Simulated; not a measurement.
All numbers below come from DFT PBE, scalar-relativistic, plane waves, PAW. All cells share a 420 eV cutoff and Γ-centred k meshes spaced at most about 0.3 Å⁻¹ (about 0.25 or finer for metals, 2π included). Collinear spin in cells that started with moments and kept them past the coarse steps, no spin elsewhere.

All energies are static (0 K, no zero-point motion). All come from trial cells, and lower structures may exist.

Question: Order these relaxed structures of TaTi3N4 by energy, lowest first, with the energy over the lowest of them.
A. Space group P-6m2 (No. 187), hexagonal, a = 2.920 Å, c = 11.006 Å. Ti on a site of symmetry 3m has 6 N at 2.15–2.20 Å, 1 Ti at 2.69 Å, 1 Ta at 2.82 Å and 6 Ti at 2.92 Å; around Ti on a site of symmetry -6m2 lie 6 N at 2.17 Å, 2 Ti at 2.69 Å and 6 Ti at 2.92 Å; Ta is surrounded by 6 N at 2.20 Å, 2 Ti at 2.82 Å and 6 Ta at 2.92 Å; N on its first site is surrounded by 3 Ti at 2.20 Å and 3 Ta at 2.20 Å; 1 more site not described.
B. Space group P-6m2 (No. 187), hexagonal, a = 5.834 Å, c = 2.755 Å. Ti has 6 N at 2.15–2.19 Å, 6 Ti at 2.75–2.98 Å and 2 Ta at 2.92 Å; Ta is surrounded by 6 N at 2.18 Å, 2 Ta at 2.75 Å and 6 Ti at 2.92 Å; N on a site of symmetry -6m2 is surrounded by 6 Ti at 2.15 Å; around N on a site of symmetry mm2 lie 2 Ta at 2.18 Å and 4 Ti at 2.19 Å.

Answer: A (0 meV/atom), B (26 meV/atom). Forms: A Ti and Ta ordered on tungsten carbide sites, P-6m2, moments up to 0.4 μB; B Ti and Ta ordered on tungsten carbide sites, P-6m2, moments up to 0.2 μB. Counting N atoms around Ta and Ti (those within 1.25 times the shortest such distance or 1.15 times the sum of covalent radii): A has Ta 6, Ti 6; B has Ta 6, Ti 6.

These runs have no spin–orbit coupling, which can matter for Ta. Another magnetic order may lie lower. Cells relaxed within their symmetry can be saddle points. Some structure types and database cells were kept out of the candidates from the start, so a known form may be missing.

Time and hardware: of two of the runs behind this (PBE cell relaxation; inputs of 8 atoms), the shorter took 3.4 min of wall time and the longer 4.3 min, on one thread of Intel Xeon 6975P-C (Granite Rapids). Launch command: `dft run input.yaml --threads 1 --pin off --max-ram 2560MiB --backend cpu --events-out ev --progress --plain --runs-dir out`. The hosts were shared with other jobs. The program was a development build.
